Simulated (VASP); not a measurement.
AlP:

```
CELL_PARAMETERS angstrom
3.55923 0.00000 0.00000
0.00000 3.55923 0.00000
0.00000 0.00000 3.55923
ATOMIC_POSITIONS crystal
Al 0.50000 0.50000 0.50000
P 0.00000 0.00000 0.00000
```

The cell was built by a generator and needn't be a form met in nature.

```yaml
Program: VASP 6.6.1
Task: relaxation of cell and atoms
Functional: PBE
Potentials_or_basis: VASP PAW PBE potentials, release 64 (Al, P)
Cutoff: 600 eV
k_mesh: 8 × 8 × 8
Occupations: gaussian, width 0.05 eV
Spin: no spin polarisation
```

At the start: pressure -14.6 GPa; volume 22.54 Å³/atom.

Q: How do energy, volume and symmetry change on relaxing?

A: Over 4 steps the energy falls by 498.2 meV/atom and the volume is 15.13 Å³/atom (-32.9 %); space group Pm-3m (No. 221, to 0.05 Å).

Step by step:
```
step  energy change (eV)  largest force (eV/Å)  pressure (GPa)  volume (Å³)
   1              0.0000                0.0000          -14.63        45.09
   2             -0.9380                0.0000           -6.49        32.94
   3             -0.9958                0.0000           -0.73        30.54
   4             -0.9963                0.0000            0.11        30.27
```

Final structure:
```
Al P
1.0
     3.11640    0.00000    0.00000
     0.00000    3.11640    0.00000
     0.00000    0.00000    3.11640
Al P
1 1
Cartesian
  1.5582 1.5582 1.5582
  0.0000 0.0000 0.0000
```

Caveat: the volume moved by over 15 % at a fixed basis, so the end points are rough.

Timing: the PBE cell relaxation behind this (2 atoms in its input) took 11 s of wall time on one MPI rank of Intel Xeon 6975P-C (Granite Rapids). Launch command: `mpirun -np 1 vasp_std > vasp.out`. The host was shared, so the time is rough.
